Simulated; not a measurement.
# Two self-consistent states of NiF2, rutile type

An SCF can end in more than one state. Here NiF2, rutile type, a structure type of another compound, with these elements put in, is run from each state found earlier: which lies lowest, and what else changes?

All numbers below are computed with an electronic-structure code (DFT, LDA, with U_eff = 4.31 eV on Ni d, plane waves, PAW).

## 1. The system as given

Symmetry: P4_2/mnm, No. 136, tetragonal system. The conventional cell has a = 4.773 Å, b = 4.773 Å, c = 3.137 Å, α = 90.00°, β = 90.00°, γ = 90.00°. Ni (site symmetry mmm) has 6 F at 2.05 Å as nearest neighbours. F (site symmetry m2m) has 3 Ni at 2.05 Å as nearest neighbours.

Structure file:

```
Ni F
1.0
     4.77267    0.00000    0.00000
     0.00000    4.77267    0.00000
     0.00000    0.00000    3.13732
Ni F
2 4
Direct
  0.00000 0.00000 0.00000
  0.50000 0.50000 0.50000
  0.30400 0.30400 0.00000
  0.69600 0.69600 0.00000
  0.80400 0.19600 0.50000
  0.19600 0.80400 0.50000
```

The states: A, Ni1 up, Ni2 down (collinear spin); B, Ni1 up, Ni2 up (collinear spin). Each run reads its own saved solution as saved_state.

## 2. State A: the run

File input.yaml:

```yaml
crystal:
  lattice:
    - [4.77266817, 0.0, 0.0]
    - [0.0, 4.77266817, 0.0]
    - [0.0, 0.0, 3.13732142]
  atoms:
    - { symbol: Ni, position: [0.0, 0.0, 0.0], spin: 2.0 }
    - { symbol: Ni, position: [0.5, 0.5, 0.5], spin: -2.0 }
    - { symbol: F, position: [0.304, 0.304, 0.0] }
    - { symbol: F, position: [0.696, 0.696, 0.0] }
    - { symbol: F, position: [0.804, 0.196, 0.5] }
    - { symbol: F, position: [0.196, 0.804, 0.5] }
kpoints:
  mp_grid: { grid: [5, 5, 8], shift: [0, 0, 0] }
  band_path:
    path:
      - [0.0, 0.0, 0.0]
      - [0.0, 0.5, 0.0]
      - [0.5, 0.5, 0.0]
      - [0.0, 0.0, 0.0]
      - [0.0, 0.0, 0.5]
      - [0.0, 0.5, 0.5]
      - [0.5, 0.5, 0.5]
      - [0.0, 0.0, 0.5]
      - [0.0, 0.5, 0.0]
      - [0.0, 0.5, 0.5]
      - [0.5, 0.5, 0.0]
    npoints: 7
magnetization:
  spin_polarized: true
scf:
  occupations: { method: fermi_dirac, width: 0.0663 }
  lower_state_search: "off"
  max_iter: 200
hamiltonian:
  pseudopotentials: { kind: paw }
  xc: lda
  hubbard:
    projectors: all-electron-ortho-atomic
    sites: [{ species: Ni, l: d, u_eff: 4.31 }]
basis:
  ecutwfc: 420
  fft_grid_basis: typed
output:
  forces: true
  stress: true
  eigenvalues: true
  bader: true
  populations: true
  elf: true
  write_potential: true
  volumetric_format: npy
  dos:
    e_range: [-12, 8]
    de: 0.05
    projected: { site_lists: { F: [F], Ni: [Ni] } }
checkpoint:
  read: saved_state
```

Command:

```
$ dft run input.yaml --threads 1 --pin off --max-ram 2560MiB --backend cpu --events-out ev --progress --plain --runs-dir out
```

## 4. State B: the run

input.yaml: that of step 2 with these lines changed.

```diff
@@ -7,3 +7,3 @@
     - { symbol: Ni, position: [0.0, 0.0, 0.0], spin: 2.0 }
-    - { symbol: Ni, position: [0.5, 0.5, 0.5], spin: -2.0 }
+    - { symbol: Ni, position: [0.5, 0.5, 0.5], spin: 2.0 }
     - { symbol: F, position: [0.304, 0.304, 0.0] }
@@ -14,16 +14,2 @@
   mp_grid: { grid: [5, 5, 8], shift: [0, 0, 0] }
-  band_path:
-    path:
-      - [0.0, 0.0, 0.0]
-      - [0.0, 0.5, 0.0]
-      - [0.5, 0.5, 0.0]
-      - [0.0, 0.0, 0.0]
-      - [0.0, 0.0, 0.5]
-      - [0.0, 0.5, 0.5]
-      - [0.5, 0.5, 0.5]
-      - [0.0, 0.0, 0.5]
-      - [0.0, 0.5, 0.0]
-      - [0.0, 0.5, 0.5]
-      - [0.5, 0.5, 0.0]
-    npoints: 7
 magnetization:
```

(Steps that only read results are left out.)

What does the calculation give? Wanted: for each run, free energy; largest site moment; size of the net moment; gap; pressure; largest force.

**Answer**, as computed:

```tsv
state	free energy (meV/atom)	largest site moment (μB)	size of the net moment (μB/cell)	gap (eV)	pressure (GPa)	largest force (eV/Å)	SCF cycles
A	0.0	1.71	0.00	3.41	-13.5	0.15	9
B	9.6	1.73	4.00	2.98	-13.1	0.18	11
```

What this shows: State A wins by 9.6 meV per atom over B. Gaps that take in a band path and gaps read on the mesh alone aren't sampled alike. Every run converged, so convergence alone does not show that a state is the lowest.

Limits of this run: gaps of Fe, Co and Ni magnets can come out low on these datasets.

Timing: of two timed runs behind this (inputs of 6 atoms), the shorter took 49 s of wall time and the longer 81 s, on one thread of Intel Xeon Platinum 8488C (Sapphire Rapids). The hosts were shared, so the times are rough. The program was a development build.
